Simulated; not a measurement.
The system is SnS.

```xyz
2
Lattice="1.8543 -2.6503 0.0000 1.8543 2.6503 0.0000 0.0000 0.0000 5.1942" Properties=species:S:1:pos:R:3 pbc="T T T"
Sn    0.0000    0.0000    0.0000
S     1.8543    0.0000    2.5971
```

The cell was built by a generator and needn't be a form met in nature.

Base run:

| Property | Result |
| --- | --- |
| Program | unnamed code |
| Functional | PBEsol |
| Potentials or basis | built-in PAW |
| Cutoff | 420 eV (not typed: the program's choice for these potentials) |
| k mesh | 7 × 7 × 4 |
| Occupations | fermi-dirac, width 0.05 eV |
| Spin | spin-orbit coupling, no magnetisation |

Its results: band gap on the k mesh none (metal or under the smearing width); pressure -8.7 GPa.

Task: The run is repeated on the same cell with these changes: functional from PBEsol to LDA. What comes out?

Result: Band gap on the k mesh none (metal or under the smearing width); pressure -9.9 GPa.

LDA binds more tightly than PBEsol, so the same cell stands under less pressure.

Caveats: the PAW data sets come from PBE, with cores solved anew for the run's functional, which leaves a small shift of forces and pressure.

Wall time of the runs with 2 atoms in the input: LDA band structure with spin-orbit coupling, 10 s; PBEsol band structure with spin-orbit coupling, 11 s. They ran on 2 threads of Intel Xeon 6975P-C (Granite Rapids). The times give a sense of scale, and aren't a controlled comparison. The hosts were shared, so the times are rough. The program was a development build.
